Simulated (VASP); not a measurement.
# Settings for Ag: density of states at the Fermi level

Ag, Fm-3m (no. 225), 1 atom in the cell. PBE, density of states on a second, denser mesh; PAW potentials Ag (PBE set). VASP 6.6.1.

Wanted: states at the Fermi level within 5 %; Fermi level on the dense mesh within 0.02 eV.

POSCAR:
```
Ag
1.0
    0.0000000000      2.0427500000      2.0427500000
    2.0427500000      0.0000000000      2.0427500000
    2.0427500000      2.0427500000      0.0000000000
Ag
1
Direct
    0.0000000000      0.0000000000      0.0000000000
```

The series start from KSPACING_OPT: 0.16; k mesh: 9 × 9 × 9; Cutoff ENCUT (eV): 400; NEDOS: 3001. Each series keeps the choices made before it, and each single choice may use up half of a tolerance.

## KSPACING_OPT

| KSPACING_OPT | States at the Fermi level (states/eV/atom) | Fermi level on the dense mesh (eV) | Time (s) |
|---|---|---|---|
| 0.4 | 0.2853 | 8.578 | 3.7 |
| 0.25 | 0.274 | 8.517 | 5.4 |
| 0.16 | 0.2733 | 8.490 | 8.5 |
| 0.1 | 0.2668 | 8.478 | 18 |
| 0.065 (reference) | 0.2666 | 8.474 | 54 |

Chosen: 0.1, the loosest value from which every tighter one stays within half of the tolerance.

## k mesh

| k mesh | States at the Fermi level (states/eV/atom) | Fermi level on the dense mesh (eV) | Time (s) |
|---|---|---|---|
| 6 × 6 × 6 | 0.2667 | 8.473 | 20 |
| 9 × 9 × 9 | 0.2668 | 8.478 | 18 |
| 14 × 14 × 14 (reference) | 0.2668 | 8.477 | 22 |

Chosen: 6 × 6 × 6.

## Cutoff ENCUT (eV)

| Cutoff ENCUT (eV) | States at the Fermi level (states/eV/atom) | Fermi level on the dense mesh (eV) | Time (s) |
|---|---|---|---|
| 300 | 0.2669 | 8.476 | 8.0 |
| 400 | 0.2667 | 8.473 | 20 |
| 500 | 0.2668 | 8.473 | 19 |
| 700 (reference) | 0.2668 | 8.473 | 38 |

Chosen: 300.

## NEDOS

| NEDOS | States at the Fermi level (states/eV/atom) | Fermi level on the dense mesh (eV) | Time (s) |
|---|---|---|---|
| 301 | 0.267 | 8.476 | 7.4 |
| 1001 | 0.2669 | 8.476 | 6.8 |
| 3001 (reference) | 0.2669 | 8.476 | 8.0 |

Chosen: 301.

## All choices together

| Input | States at the Fermi level (states/eV/atom) | Fermi level on the dense mesh (eV) | Time (s) |
|---|---|---|---|
| program defaults, k points 0.5 per Å apart (naive) | 0.8198 | 8.265 | 1.1 |
| chosen settings | 0.267 | 8.476 | 7.4 |
| reference settings throughout | 0.2666 | 8.473 | 121 |

The tolerance is met.

## The input

INCAR:
```
SYSTEM = Ag
ALGO = Normal
EDIFF = 1E-6
ENCUT = 300
GGA = PE
ISMEAR = -5
KPAR = 2
KSPACING_OPT = 0.1
LASPH = .True.
LCHARG = .False.
LMAXMIX = 4
LREAL = .False.
LWAVE = .False.
NBANDS = 14
NEDOS = 301
NELM = 120
PREC = Accurate
SIGMA = 0.05
```

KPOINTS:
```
Automatic mesh
0
Gamma
  6 6 6
  0 0 0
```

Commands:
```
cat potpaw_PBE.64/Ag/POTCAR > POTCAR
mpirun -np 2 vasp_std > vasp.out
```

The chosen input took VASP 6.6.1 7.4 s on 2 cores (Intel Xeon Platinum 8488C (Sapphire Rapids)), a shared host.

## An input that fails: no diagonalisation on the second mesh

It runs to its end, but against the unchanged starting input it is off by 167 % in the states at the Fermi level, 24.105 eV in the Fermi level on the dense mesh.

Changes against the starting input:
```
+ KPOINTS_OPT_MODE = 0
```
